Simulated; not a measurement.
## Structures of TaI$_{3}$: which is lowest?

Plane-wave DFT with scalar-relativistic PAW potentials, cutoff 420 eV, Γ-centred meshes chosen by cell and gap, Gaussian smearing with energies taken to zero width. Every cell was relaxed (cell and atoms) in a run of its own, within the symmetry of its start. Functional: PBE.

Relaxed structures (starts from databases or built by putting these elements on another compound's sites):
A. Fm-3m, 4 atoms in the computed cell, a = 7.552 Å; sites (symmetry × multiplicity) Ta m-3m × 4, I -43m × 8 + m-3m × 4; start: built
B. Pm-3n, 8 atoms in the computed cell, a = 6.164 Å; sites (symmetry × multiplicity) Ta m-3. × 2, I -4m.2 × 6; start: built

Q: Rank them by energy. Could pressure change the order?

A:
```tsv
structure	group	E − E(lowest) (meV/atom)	V (Å³/atom)	gap on mesh (eV)
A	Fm-3m	0.0	26.91	0.00
B	Pm-3n	236	29.27	0.00
```

A is lowest, 236 meV/atom under B. The lowest is also the densest of these, so pressure wouldn't bring one of the others in at first order. Other structures may lie lower than all of these, and vibrations aren't counted.

Spin-orbit coupling is left out, which matters for the bands of heavy elements.

Timing: of two timed runs behind this (PBE cell relaxation; inputs of 4 to 8 atoms), the shorter took 50 s of wall time and the longer 61 s, on one thread of Arm Neoverse V1. Launch command: `dft run input.yaml --threads 1 --pin off --max-ram 2560MiB --backend cpu --events-out ev --progress --plain --runs-dir out`. The hosts were shared, and the program was a development build.
